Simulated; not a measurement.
In started on a Ga site in wurtzite GaN, 96 atoms, charge 0

All numbers come from an electronic-structure code (PAW, plane waves, no spin–orbit coupling) at the single k point (¼, ¼, ¼) without its symmetry partners. The atoms were relaxed with PBEsol in a fixed cell; other functionals are single points on those atoms unless said otherwise. The valence top and gap of the host come from its small cell on a dense mesh, with the band extrema sought between the mesh points, lined up by the mean potential, PBEsol gap 1.87 eV, HSE06 gap 3.19 eV, r²SCAN gap 2.35 eV.

Cell: a = 9.548 Å, b = 11.025 Å, c = 10.371 Å, α = 90.00°, β = 90.00°, γ = 90.00°.

Nearest atoms after relaxation, from the placed atom (for vacancies from the middle of the vacant sites): N at 2.10 Å, N at 2.10 Å, N at 2.10 Å, N at 2.11 Å, Ga at 3.20 Å, Ga at 3.21 Å, N at 3.21 Å, Ga at 3.22 Å.

Chemical potentials μ are those of reference phases of the elements at zero temperature by the same functional (the usual solids, diamond for C, grey Sn, and the molecules H2, N2, O2, F2, Cl2, Br2 and S8).

```csv
functional,E(defect) − E(host) − Σ nμ + q·E_VBM (eV),monopole (eV),alignment (eV),formation energy at E_F = VBM (eV),moment (μB),"wall time, shared host"
PBEsol,1.57,0.00,0.00,1.57,0 (no spin),9.3 s on NVIDIA GB300 (relaxation)
HSE06,1.69,0.00,0.00,1.69,0 (no spin),62 s on NVIDIA GB300
r²SCAN,1.55,0.00,0.00,1.55,0 (no spin),7.4 s on NVIDIA GB300
```

HSE06 one-electron levels near the gap (the ten most localised at most), from the host's valence top:

```
level (eV)  spin  filling  atoms sharing it  element of the atom with most weight
     -0.20  both     2.00              62.2                                spread
     -0.10  both     2.00              61.2                                spread
```

r²SCAN one-electron levels near the gap (the ten most localised at most), from the host's valence top:

| level (eV) | spin | filling | atoms sharing it | element of the atom with most weight |
| --- | --- | --- | --- | --- |
| -0.18 | both | 2.00 | 62.7 | spread |
| -0.08 | both | 2.00 | 61.4 | spread |

All elements are taken at their own reference at once; growth conditions shift these energies, within the limits that competing phases set.

One k point and a cell of this size can leave errors of several tenths of an eV in such numbers.
